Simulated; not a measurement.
All numbers below come from DFT PBE, scalar-relativistic, plane waves, PAW. All cells share a 420 eV cutoff and Γ-centred k meshes spaced at most about 0.3 Å⁻¹ (about 0.25 or finer for metals, 2π included). Collinear spin in cells that started with moments and kept them past the coarse steps, no spin elsewhere.

All energies are static (0 K, no zero-point motion). All come from trial cells, and lower structures may exist.

Task: These unrelaxed guesses for LiTi2O4 are each relaxed within their symmetry. Order them by the energy at which they end, lowest first.
A.

```
Li Ti O
1.0
     4.45434    0.00000    0.00000
     0.00000    4.45434    0.00000
     0.00000    0.00000    4.29913
Li Ti O
1 2 4
Cartesian
  2.2272 2.2272 0.0000
  0.0000 2.2272 0.0000
  2.2272 0.0000 0.0000
  2.9432 0.0000 2.1496
  1.5112 0.0000 2.1496
  0.0000 2.9432 2.1496
  0.0000 1.5112 2.1496
```

B.

```
Li Ti O
1.0
     2.48089    1.43234    3.41448
    -2.48089    1.43234    3.41448
     0.00000   -2.86469    3.41448
Li Ti O
1 2 4
Direct
  0.00000 0.00000 0.00000
  0.74952 0.74952 0.74952
  0.25048 0.25048 0.25048
  0.50000 0.50000 0.00000
  0.00000 0.50000 0.50000
  0.50000 0.00000 0.50000
  0.50000 0.50000 0.50000
```

C.

```
Li Ti O
1.0
     5.03083    0.00000    0.00000
    -2.51541    4.35682    0.00000
     0.00000    0.00000    3.64812
Li Ti O
1 2 4
Direct
  0.00000 0.00000 0.00000
  0.33333 0.66667 0.50000
  0.66667 0.33333 0.50000
  0.50000 0.00000 0.50000
  0.00000 0.50000 0.50000
  0.50000 0.50000 0.50000
  0.00000 0.00000 0.50000
```

Result: C (ends in P6/mmm, 0 meV/atom), A (ends in P4/mmm, 221 meV/atom), B (ends in R-3m, 0.41 eV/atom).

Weakly bound directions are ill-defined at this level, which has no dispersion term (R-3m), and this can change margins and order among such cells. In such compounds of Ti a zero gap at this level may well be an artefact, since no Hubbard U is applied. In P6/mmm, P4/mmm an odd number of electrons in the primitive cell allows no gap without spin; a larger cell or a magnetic state could open one. Another magnetic order may lie lower. Cells relaxed within their symmetry can be saddle points. The part of the Crystallography Open Database at hand lists LiTi2O4 in space group No. 227, which no cell shown has. Some types were kept out of the candidates beforehand, so the set may lack a known form.

Timing: 3 of the runs behind this (PBE cell relaxation; inputs of 7 atoms) needed 48 s to 6.8 min of wall time each, on one thread of Intel Xeon Platinum 8488C (Sapphire Rapids). Launch command: `dft run input.yaml --threads 1 --pin off --max-ram 2560MiB --backend cpu --events-out ev --progress --plain --runs-dir out`. The hosts were shared, and the program was a development build.
